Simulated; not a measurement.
# Charge transition levels of Cu started on a Ca site in rocksalt CaO

Supercell of 64 atoms (a = 9.535 Å, b = 9.535 Å, c = 9.535 Å, α = 90.00°, β = 90.00°, γ = 90.00°), the single k point (¼, ¼, ¼) without its symmetry partners, the program with PAW and plane waves, without spin–orbit coupling. Each charge state was relaxed with PBEsol; other functionals are single points on PBEsol atoms; where several starts ran, each row takes the lowest. The valence top and gap of the host come from its small cell on a dense mesh, with the band extrema sought between the mesh points, lined up by the mean potential. Energies hold the monopole and alignment terms (assumed dielectric constant 11.9) and put the Fermi level at the host's valence top.

PBEsol (host gap 3.54 eV):

```
charge  energy less that of q = +1 (eV)  moment (μB)  nearest atoms to the placed atom or the middle of the vacant sites (Å)
    +1                            0.000          2.0                          O 2.20, O 2.20, O 2.21, O 2.22, O 2.22, O 2.22
     0                            0.201          1.0                          O 2.11, O 2.11, O 2.39, O 2.41, O 2.44, O 2.45
    −1                            1.406  0 (no spin)                       O 2.10, O 2.10, O 2.10, Ca 2.88, Ca 2.88, Ca 2.88
```

Question: Where do the PBEsol transition levels lie? A level (q/q′) is [E(q′) − E(q)]/(q − q′).

Answer: Among the charges computed, from the valence top: (+1/0) at 0.20 eV; (0/−1) at 1.20 eV.

HSE06 (host gap 5.31 eV):

```csv
charge,energy less that of q = 0 (eV),moment (μB),nearest atoms to the placed atom or the middle of the vacant sites (Å)
0,0.000,1.0,"O 2.11, O 2.11, O 2.39, O 2.41, O 2.44, O 2.45"
−1,2.474,0 (no spin),"O 2.10, O 2.10, O 2.10, Ca 2.88, Ca 2.88, Ca 2.88"
```

Question: Where do the HSE06 transition levels lie? A level (q/q′) is [E(q′) − E(q)]/(q − q′).

Answer: Among the charges computed, from the valence top: (0/−1) at 2.47 eV.

Question: By HSE06 the formation energies against the elements at the valence top are 5.56 eV (q = 0), 8.03 eV (q = −1). Which of these states is stable with the Fermi level 1.33 eV above the valence top?

Answer: E(q) + q·E_F gives 5.56 eV (q = 0), 6.70 eV (q = −1), so q = 0 (charges beyond the list could lie lower).

A level within a few tenths of an eV of an edge may be shallow, or near the edge only because that functional's gap is too small. A cell of this size at one k point can't place a shallow carrier.

Semilocal functionals tend to spread a hole or an electron that a hybrid traps, and a hybrid on PBEsol atoms lacks the distortion that traps it.

Each state relaxed from few starts and may have missed a lower structure; the structure can change with the charge, also beyond the atoms listed.

Copper on the Ca site acts as a deep acceptor: the (0/−1) level lies in the lower half of the gap with PBEsol and near mid-gap with HSE06, so it wouldn't supply free holes. Electron counting makes the neutral state Cu²⁺, d⁹, in line with its moment of 1.0 μB, and the added electron fills the last hole in the antibonding Cu 3d–O 2p shell to give Cu⁺. The higher HSE06 level probably reflects in part a lower oxygen valence top.

The geometry fits this picture. The uneven Cu–O distances of the neutral state suggest a Jahn–Teller response of d⁹, perhaps mixed with an off-centre shift, since copper is small for the Ca site. In the negative state three O at 2.10 Å and Ca at only 2.88 Å point to a clear off-centre move, as expected of d¹⁰ Cu⁺, which favours few, short bonds. Whether the positive state is Cu³⁺ or Cu²⁺ with a hole on oxygen can't be told from its total moment.

Wall times: PBEsol single point (6 runs), 0.4 to 25 s each on 2 to 8 threads, plus one NVIDIA GB300 GPU for one of the runs; PBEsol relaxation (3 runs, 64 atoms), 5.2 to 11 s each on one NVIDIA GB200 or GB300 GPU, with 8 threads; HSE06 single point (8 runs), 3.9 s to 5.7 min each on 2 to 8 threads, plus one NVIDIA GB200 or GB300 GPU for 3 of the runs. They ran on 2 to 8 threads of Arm Neoverse V2 (where recorded), plus one NVIDIA GB200 or GB300 GPU for 7 of the runs. The times give a sense of scale, and aren't a controlled comparison. Some machines were shared with other jobs. The program was a development build.
